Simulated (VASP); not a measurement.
# MnO: DFT+U with U raised in steps, by symmetry

MnO, P6_3mc (no. 186), 4 atoms in the cell. PBEsol, DFT+U, U raised in steps; PAW potentials Mn_pv, O (PBE set).

| Symmetry (ISYM) | U at once less U in steps (meV/atom) | Gap with U at once (eV) | Time (s) |
|---|---|---|---|
| 0 | 0.0 | 0.85 | 306 |
| 2 | 0.0 | 0.85 | 94 |

Limits: this is another structure than the stable one of the compound; one magnetic order was run, so the gaps needn't be those of the ground state; other fillings of the same shell may lie lower.

## Input of the first row

INCAR.step1:
```
SYSTEM = MnO
  ALGO = Normal
  AMIX = 0.2
  AMIX_MAG = 0.8
  BMIX = 1E-4
  BMIX_MAG = 1E-4
  EDIFF = 1E-6
  ENCUT = 520
  GGA = PS
  ISMEAR = 0
  ISPIN = 2
  ISYM = 0
  LASPH = .TRUE.
  LCHARG = .TRUE.
  LDAU = .TRUE.
  LDAUJ = 0 0
  LDAUL = 2 -1
  LDAUPRINT = 1
  LDAUTYPE = 2
  LDAUU = 0 0
  LMAXMIX = 4
  LORBIT = 11
  LREAL = .FALSE.
  LWAVE = .TRUE.
  MAGMOM = 5 -5 0 0
  NELM = 200
  PREC = Accurate
  SIGMA = 0.05
```

INCAR.step2, as INCAR.step1 but for:
```
- LDAUU = 0 0
+ ICHARG = 1
+ ISTART = 1
+ LDAUU = 1 0
```

INCAR.step3, as INCAR.step2 but for:
```
- LDAUU = 1 0
+ LDAUU = 2 0
```

INCAR.step4 to INCAR.step7 change the same tag again: LDAUU = 3 0, 4 0, 5 0, 6 0.

INCAR.step8, as INCAR.step7 but for:
```
- ICHARG = 1
- ISTART = 1
- LCHARG = .TRUE.
- LWAVE = .TRUE.
+ LCHARG = .FALSE.
+ LWAVE = .FALSE.
```

KPOINTS:
```
k-points
0
Gamma
  7 7 4
```

POSCAR:
```
MnO
1.0
    3.3717000000      0.0000000000      0.0000000000
   -1.6858500000      2.9199778539      0.0000000000
    0.0000000000      0.0000000000      5.3855000000
Mn O
2 2
Direct
    0.6666666667      0.3333333333      0.5109600000
    0.3333333333      0.6666666667      0.0109600000
    0.6666666667      0.3333333333      0.8754700000
    0.3333333333      0.6666666667      0.3754700000
```

Commands (each step's output is kept before the next begins):
```
cat potpaw_PBE.64/Mn_pv/POTCAR potpaw_PBE.64/O/POTCAR > POTCAR
cp INCAR.step1 INCAR
mpirun -np 4 vasp_std > vasp.out
cp INCAR.step2 INCAR
mpirun -np 4 vasp_std > vasp.out
cp INCAR.step3 INCAR
mpirun -np 4 vasp_std > vasp.out
cp INCAR.step4 INCAR
mpirun -np 4 vasp_std > vasp.out
cp INCAR.step5 INCAR
mpirun -np 4 vasp_std > vasp.out
cp INCAR.step6 INCAR
mpirun -np 4 vasp_std > vasp.out
cp INCAR.step7 INCAR
mpirun -np 4 vasp_std > vasp.out
rm WAVECAR CHGCAR CHG
cp INCAR.step8 INCAR
mpirun -np 4 vasp_std > vasp.out
```

Changes of the last row against the first:
```
(all steps)
- ISYM = 0
+ ISYM = 2
```

VASP 6.6.1 took 306 s on 4 cores (Intel Xeon 6975P-C (Granite Rapids)), a shared host.
